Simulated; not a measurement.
The calculation used DFT PBE, scalar-relativistic, plane waves, PAW. All cells share a 420 eV cutoff and Γ-centred k meshes spaced at most about 0.3 Å⁻¹ (about 0.25 or finer for metals, 2π included). Collinear spin in cells that started with moments and kept them past the coarse steps, no spin elsewhere.

Temperature and zero-point effects are left out.

Two relaxed structures of NbVS₃:

A. (site moments V 3.2 μB)

```
Nb V S
1.0
     4.77231    0.00000    0.00000
     0.00000    4.77231    0.00000
     0.00000    0.00000    4.77231
Nb V S
1 1 3
Cartesian
  2.3862 2.3862 2.3862
  0.0000 0.0000 0.0000
  0.0000 2.3862 2.3862
  2.3862 0.0000 2.3862
  2.3862 2.3862 0.0000
```

B. (site moments Nb 2.3; V 1.2; S -0.1 (×3) μB)

```
Nb V S
1.0
     4.54425    0.00000    0.00000
     0.00000    4.54425    0.00000
     0.00000    0.00000    4.54425
Nb V S
1 1 3
Cartesian
  0.0000 0.0000 0.0000
  2.2721 2.2721 2.2721
  0.0000 2.2721 2.2721
  2.2721 0.0000 2.2721
  2.2721 2.2721 0.0000
```

Problem. Which arrangement of the elements on these sites is preferred, and by what margin?

Solution. A is lower, by 95 meV/atom. The two share one framework of sites and differ in which element sits where. A has the cubic perovskite type, space group Pm-3m (No. 221), 21.7 Å³/atom and no gap on its mesh; B has the cubic perovskite type, space group Pm-3m (No. 221), 18.8 Å³/atom and no gap. Counting S atoms around Nb and V (those within 1.25 times the shortest such distance or 1.15 times the sum of covalent radii, 1.27 where that leaves under three; the shortest distance is added where it exceeds 1.18 times the sum of covalent radii), A has Nb 6, V 12 from 3.4 Å and B has Nb 12 from 3.2 Å, V 6. The lower one is the more open, so pressure narrows the difference. In A, Nb has 6 S at 2.39 Å; around V lie 12 S at 3.37 Å; S is surrounded by 2 Nb at 2.39 Å, 4 V at 3.37 Å and 8 S at 3.37 Å. In B, Nb is surrounded by 12 S at 3.21 Å; V is surrounded by 6 S at 2.27 Å; around S lie 2 V at 2.27 Å, 4 Nb at 3.21 Å and 8 S at 3.21 Å. Both come from invented guesses. A third cell relaxed alike, in P4mm, lies 0.51 eV/atom below the lower of the two.

No Hubbard U is applied to the 3d shell of V. Another magnetic order may lie lower. Cells relaxed within their symmetry can be saddle points.

Time and hardware: 3 of the runs behind this (PBE cell relaxation; inputs of 5 atoms) needed 27 to 58 s of wall time each, on one thread of AMD EPYC 9R45 (Zen 5). Launch command: `dft run input.yaml --threads 1 --pin off --max-ram 2560MiB --backend cpu --events-out ev --progress --plain --runs-dir out`. The hosts were shared, and the program was a development build.
